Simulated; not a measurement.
# LaSb (rocksalt): a single-point run

Aim: a sound single-point run of LaSb (rocksalt). The structure is shown as the input types it.

Computed with an electronic-structure code (DFT PBE, spin-orbit coupling, plane waves, PAW, unless a step's input says otherwise).

4 further runs of the same task are left out: 1 for a known fault of the program, 2 that didn't finish, 1 set aside as unsound or not needed.

**1. The starting structure**

Symmetry: Fm-3m, No. 225, cubic system. The conventional cell has a = 6.543 Å, b = 6.543 Å, c = 6.543 Å, α = 90.00°, β = 90.00°, γ = 90.00°. La (site symmetry m-3m) is surrounded by 6 Sb at 3.27 Å. Sb (site symmetry m-3m) has 6 La at 3.27 Å as nearest neighbours.

As a file:

```
La Sb
1.0
     0.00000    3.27170    3.27170
     3.27170    0.00000    3.27170
     3.27170    3.27170    0.00000
La Sb
1 1
Direct
  0.50000 0.50000 0.50000
  0.00000 0.00000 0.00000
```

**2. Input and run**

input.yaml reads:

```yaml
crystal:
  lattice:
    - [0.0, 3.2717017885, 3.2717017885]
    - [3.2717017885, 0.0, 3.2717017885]
    - [3.2717017885, 3.2717017885, 0.0]
  atoms:
    - { symbol: La, position: [0.5, 0.5, 0.5] }
    - { symbol: Sb, position: [0.0, 0.0, 0.0] }
basis:
  ecutwfc: "80 eV"
  ecutrho_ratio: 4
kpoints:
  mp_grid: { grid: [10, 10, 10] }
hamiltonian:
  xc: pbe
scf:
  occupations: { method: gaussian, width: 0.05 }
  max_iter: 80
output:
  forces: true
  stress: true
magnetization:
  noncollinear: true
  spin_orbit: true
```

Run with:

```bash
> dft run input.yaml --threads 4 --pin off --max-ram 7168MiB --backend cpu --events-out ev --progress --plain --runs-dir out
```

Q: Will this input give a usable result? If not, why, and what should change?

This run ends as converged, with warnings (cutoff below recommended). It gives a pressure of -27 GPa, which is large.

In the input, basis.ecutwfc is 80 eV. The basis cutoff is far too low: the plane waves can't represent the orbitals near the cores. The potentials' recommended cutoff is 420 eV.

To check: set basis.ecutwfc to 420.

Cost: one of the runs behind this, the PBE single point with spin-orbit coupling (2 atoms in its input), took 10 s of wall time on 4 threads of Intel Xeon at 2.7 GHz, with a peak memory of 0.77 GiB. The host was shared, and the program was a development build.
